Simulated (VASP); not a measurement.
Here is a VASP 6.6.1 calculation.

Contents of INCAR:

```
PREC = Accurate
ENCUT = 520
EDIFF = 1E-6
ISMEAR = 0
SIGMA = 0.1
LREAL = False
LASPH = True
NELM = 100
ALGO = Normal
ISIF = 2
LWAVE = False
LCHARG = False
GGA = PE
IVDW = 12
NBANDS = 26
```

Contents of KPOINTS:

```
Automatic mesh
0
Gamma
  6 6 2
```

The input POSCAR:

```
AlP
1.0
    3.7252027339      0.0000000000      0.0000000000
   -1.8626013669      3.2261202018      0.0000000000
    0.0000000000      0.0000000000     12.3524006295
Al P
4 4
Direct
    0.3333333333      0.6666666667      0.0698627618
    0.3333333333      0.6666666667      0.3063595836
    0.6666666667      0.3333333333      0.8063595836
    0.6666666667      0.3333333333      0.5698627618
    0.6666666667      0.3333333333      0.9943996435
    0.0000000000      0.0000000000      0.2222706312
    0.0000000000      0.0000000000      0.7222706312
    0.3333333333      0.6666666667      0.4943996435
```

Potentials or basis: VASP PAW PBE potentials, release 64 (Al, P).

The run is started by

```bash
$ cat potpaw_PBE.64/Al/POTCAR potpaw_PBE.64/P/POTCAR > POTCAR
$ mpirun -np 1 vasp_std > vasp.out
```

**Question.** What does it give for the largest force?

**Answer.** 0.029 eV/Å.

**Question.** Estimate the pressure.

**Answer.** -0.1 GPa.

**Question.** Predict the band gap on the k mesh.

**Answer.** 0.36 eV, indirect (least direct gap 1.13 eV).

Stress tensor (GPa, compression positive):
```
-0.07  0.00  0.00
 0.00 -0.07  0.00
 0.00  0.00 -0.29
```

A k mesh can miss the band edges.

Timing: the PBE+D3(BJ) single point behind this (8 atoms in its input) needed 30 s (wall time) on one MPI rank of Intel Xeon 6975P-C (Granite Rapids). The host was shared, so the time is rough.
